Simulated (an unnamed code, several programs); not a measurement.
Li3Sb built on the BiF3 prototype, relaxed with r2SCAN in the unnamed code (plane waves, PAW): it is cubic, Fm-3m (No. 225); conventional cell a = 6.543 Å, 17.51 Å³ an atom. Around Li lie 4 Li at 2.83 Å and 4 Sb at 2.83 Å; around Li lie 8 Li at 2.83 Å and 6 Sb at 3.27 Å; around Sb lie 14 Li at 2.83–3.27 Å. The cell was then scaled with its shape and fractional coordinates held. Simulation only: spin-unpolarised, and no claim that this is the phase found in nature.

| V (Å³/atom) | E (meV/atom) |
| --- | --- |
| 16.459 | 7.46 |
| 17.510 | 0.00 |
| 18.035 | 1.51 |
| 18.560 | 5.91 |

(1) Pass a cubic E = c₀ + c₁u + c₂u² + c₃u³, with u = V − 17.641 Å³, through these points.

(2) Where is the minimum, and what bulk modulus follows?

(3) Predict the energy and the pressure at the withheld volume, 16.984 Å³.

Answers

(1) c₀ = 0.08, c₁ = +1.399, c₂ = 5.854, c₃ = -0.5170 (meV and Å³).

(2) dE/du = 0 at u = -0.118, so V₀ = 17.52 Å³. B = V₀ d²E/dV² = 17.52 × (2c₂ + 6c₃u) = 17.52 × 12.072 = 212 meV/Å³, and 1 meV/Å³ is 0.16022 GPa: 34 GPa. A third-order Birch-Murnaghan fit to all five points gives 17.52 Å³ and 34 GPa.

(3) With u = -0.657: E ≈ 1.83 meV and P = −dE/dV ≈ +1.12 GPa. The run gives 1.81 meV and, from its stress, +1.11 GPa.

Timing: 5 of the runs behind this (r2SCAN single point; inputs of 4 atoms) took 2 to 2.1 s of wall time each (median 2.1 s), on 2 threads of Arm Neoverse V1. Launch command: `dft run input.yaml --threads 2 --pin off --max-ram 2764MiB --backend cpu --events-out ev --progress --plain --runs-dir out`. The hosts were shared, so the times are rough. The unnamed code was a development build.
